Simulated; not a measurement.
Computed with an electronic-structure code, DFT PBE, scalar-relativistic, plane waves, PAW, and for the lanthanide a 4f-in-core norm-conserving potential. All cells share a 690 eV cutoff and Γ-centred k meshes spaced at most about 0.3 Å⁻¹ (about 0.25 or finer for metals, 2π included). No spin polarisation in the final relaxations.

Temperature and zero-point effects are left out. All come from trial cells, and lower structures may exist.

**Question.** These unrelaxed guesses for TbN are each relaxed within their symmetry. Order them by the energy at which they end, lowest first.
A.

```
CELL_PARAMETERS angstrom
0.00000 2.62308 2.62308
2.62308 0.00000 2.62308
2.62308 2.62308 0.00000
ATOMIC_POSITIONS crystal
Tb 0.00000 0.00000 0.00000
N 0.50000 0.50000 0.50000
```

B.

```
CELL_PARAMETERS angstrom
0.00000 2.66958 2.66958
2.66958 0.00000 2.66958
2.66958 2.66958 0.00000
ATOMIC_POSITIONS crystal
Tb 0.00000 0.00000 0.00000
N 0.25000 0.25000 0.25000
```

C.

```
CELL_PARAMETERS angstrom
3.30798 0.00000 0.00000
0.00000 3.30798 0.00000
0.00000 0.00000 3.30798
ATOMIC_POSITIONS crystal
Tb 0.00000 0.00000 0.00000
N 0.50000 0.50000 0.50000
```

**Answer.** A (ends in Fm-3m, rock salt type, 0 meV/atom), B (ends in F-43m, zinc blende type, 207 meV/atom), C (ends in Pm-3m, caesium chloride type, 0.91 eV/atom).

With atoms moved at random, F-43m came back. Other cells relaxed within their symmetry can be saddle points. The part of the Crystallography Open Database at hand lists TbN in space group No. 225; sharing a group (Fm-3m) doesn't make a cell the listed structure. Some structure types and database cells were kept out of the candidates from the start, so a known form may be missing.

The lanthanide is trivalent by construction, without f bands, f moments or other valences.

Cost: 3 of the runs behind this (PBE cell relaxation; inputs of 2 atoms) took 26 to 44 s of wall time each, on one thread of Arm Neoverse V2. Launch command: `dft run input.yaml --threads 1 --pin off --max-ram 2560MiB --backend cpu --events-out ev --progress --plain --runs-dir out`. The hosts were shared, so the times are rough. The program was a development build.
